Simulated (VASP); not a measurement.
Ni5C2, a slab with vacuum:

```xyz
7
Lattice="2.4920 0.0000 0.0000 -1.2460 2.1581 0.0000 0.0000 0.0000 23.3360" Properties=species:S:1:pos:R:3 pbc="T T T"
Ni    0.0000    0.0000    6.5000
Ni    0.0000    1.4388    8.5340
Ni    1.2460    0.7194   10.5680
Ni    0.0000    0.0000   12.6020
Ni    0.0000    1.4388   14.6360
C     0.0000    1.4388   16.8360
C     1.2460    0.7194   16.8360
```

The cell was built by a generator and needn't be a form met in nature.

Base run:

- Program: VASP 6.6.1
- Functional: rev-vdW-DF2
- Potentials or basis: VASP PAW PBE potentials, release 64 (Ni, C)
- Cutoff: 520 eV
- k mesh: 12 × 12 × 1
- Occupations: fermi-dirac, width 0.05 eV
- Spin: collinear spin, ferromagnetic start
- Starting moments: [1.0, 1.0, 1.0, 1.0, 1.0, 0.0, 0.0] μB

Its results: band gap on the k mesh none (metal or under the smearing width); net moment 3.10 μB per cell; site moments Ni +0.65, +0.67, +0.64, +0.62, +0.54; C -0.02, +0.03 μB; largest force 0.298 eV/Å.

Task: After a change of settings the same cell gave: band gap on the k mesh none (metal or under the smearing width); net moment 2.97 μB per cell; site moments Ni +0.63, +0.65, +0.61, +0.59, +0.52; C -0.02, +0.03 μB; largest force 0.182 eV/Å. Which change was it?
A. functional from rev-vdW-DF2 to optB88-vdW
B. functional from rev-vdW-DF2 to vdW-DF2
C. functional from rev-vdW-DF2 to optB86b-vdW

Result: A.

Caveats: the PAW data sets were made with another functional, which shifts forces and pressure a little.

Wall-clock times with 7 atoms in the input: rev-vdW-DF2 single point, 9.7 min; optB86b-vdW single point, 10 min; vdW-DF2 single point, 11 min; vdW-DF single point, 12 min; optB88-vdW single point, 14 min. They ran on one MPI rank of AMD EPYC 9R45 (Zen 5). Launch command: `mpirun -np 1 vasp_std > vasp.out`. Each time covers all that its run computed. The hosts were shared with other jobs, which can slow a run.
